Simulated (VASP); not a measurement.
BPt:

```
B Pt
1.0
    -1.61132    1.61132    2.25163
     1.61132   -1.61132    2.25163
     1.61132    1.61132   -2.25163
B Pt
1 1
Cartesian
  0.0000 0.0000 2.2516
  0.0000 0.0000 0.0000
```

The cell was built by a generator and needn't be a form met in nature.

| Property | Result |
| --- | --- |
| Program | VASP 6.6.1 |
| Task | relaxation of cell and atoms |
| Functional | r2SCAN |
| Dispersion | D3(BJ) |
| Potentials or basis | VASP PAW PBE potentials, release 64 (B, Pt) |
| Cutoff | 600 eV |
| k mesh | 12 × 12 × 12 |
| Occupations | gaussian, width 0.05 eV |
| Spin | no spin polarisation |

At the start: pressure -6.0 GPa; volume 11.69 Å³/atom.

**Question.** Where does the relaxation end?

**Answer.** Over 8 steps the energy falls by 6.4 meV/atom and the volume is 11.40 Å³/atom (-2.5 %); space group Fm-3m (No. 225, to 0.05 Å).

Step by step:
```tsv
step	energy change (eV)	largest force (eV/Å)	pressure (GPa)	volume (Å³)
1	0.0000	0.0000	-6.03	23.38
2	0.0171	0.0000	11.23	21.93
3	-0.0119	0.0000	0.14	22.80
4	-0.0119	0.0000	0.28	22.79
5	-0.0127	0.0000	0.21	22.79
6	-0.0128	0.0000	0.20	22.79
7	-0.0127	0.0000	-0.32	22.83
8	-0.0128	0.0000	0.02	22.81
```

Final structure:
```yaml
crystal:
  lattice:
    - [-1.59160, 1.59160, 2.25075]
    - [1.59160, -1.59160, 2.25075]
    - [1.59160, 1.59160, -2.25075]
  atoms:
    - { symbol: B, position: [0.50000, 0.50000, 0.00000] }
    - { symbol: Pt, position: [0.00000, 0.00000, 0.00000] }
```

Caveat: the PAW data sets were made with another functional, which shifts forces and pressure a little; pairwise dispersion overbinds metals, which lowers pressure and volume.

The r2SCAN+D3(BJ) cell relaxation behind this (2 atoms in its input) needed 13 min of wall time on one MPI rank of Intel Xeon Platinum 8488C (Sapphire Rapids). Command: `mpirun -np 1 vasp_std > vasp.out`. The host was shared with other jobs, which can slow a run.
